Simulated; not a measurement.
This Mg3CdS4 structure is the end of a relaxation. The cell was found from a structure generator's guess, not taken from experiment.

Level of theory: DFT PBE, scalar-relativistic, plane waves, PAW. Cutoff 420 eV, Γ-centred mesh, Gaussian smearing, no spin polarisation.

```yaml
crystal:
  lattice:
    - [4.07694, 0.00000, 0.00000]
    - [0.00000, 4.07694, 0.00000]
    - [0.00000, 0.00000, 11.45996]
  atoms:
    - { symbol: Mg, position: [0.00000, 0.00000, 0.00000] }
    - { symbol: Mg, position: [0.50000, 0.50000, 0.24442] }
    - { symbol: Mg, position: [0.50000, 0.50000, 0.75558] }
    - { symbol: Cd, position: [0.00000, 0.00000, 0.50000] }
    - { symbol: S, position: [0.50000, 0.00000, 0.36547] }
    - { symbol: S, position: [0.00000, 0.50000, 0.63453] }
    - { symbol: S, position: [0.50000, 0.00000, 0.87780] }
    - { symbol: S, position: [0.00000, 0.50000, 0.12220] }
```

Formation energies are uncorrected and refer to the elements' standard structures at the same level.

Task: Find its symmetry and describe it.

Result: P-4m2 (No. 115), with Mg and Cd ordered on zinc blende sites. Conventional cell: a = 4.077 Å, c = 11.460 Å. Around Mg on a site of symmetry -4m2 lie 4 S at 2.47 Å; Mg on a site of symmetry 2mm has 4 S at 2.47 Å; around Cd lie 4 S at 2.56 Å; S on its first site is surrounded by 2 Mg at 2.47 Å and 2 Cd at 2.56 Å; 1 more site not described.

Task: How far does it lie from the elements in energy?

Result: −1.235 eV/atom. Whether it is stable depends on the other phases of the system, which aren't compared here.

Task: Is it a metal?

Result: No, the gap on the 6×6×2 mesh is 2.53 eV.

The last run used a 6×6×2 mesh (in the run's order of axes) for its 8-atom cell and Gaussian smearing of 0.02 eV. Kohn–Sham gaps at this level usually fall short of measured ones. The reference form of S is held partly by dispersion forces, which this level lacks. Symmetry constrained the relaxation, so the result can be a saddle point.

Wall times with 8 atoms in the input, where recorded: PBE single point, 14 s; PBE cell relaxation (2 runs), 61 s to 1.7 min each. They ran on one thread of Intel Xeon at 2.5 GHz (Skylake/Cascade Lake). Launch command: `dft run input.yaml --threads 1 --pin off --max-ram 2560MiB --backend cpu --events-out ev --progress --plain --runs-dir out`. This isn't a like-for-like benchmark. The hosts were shared with other jobs. The program was a development build.
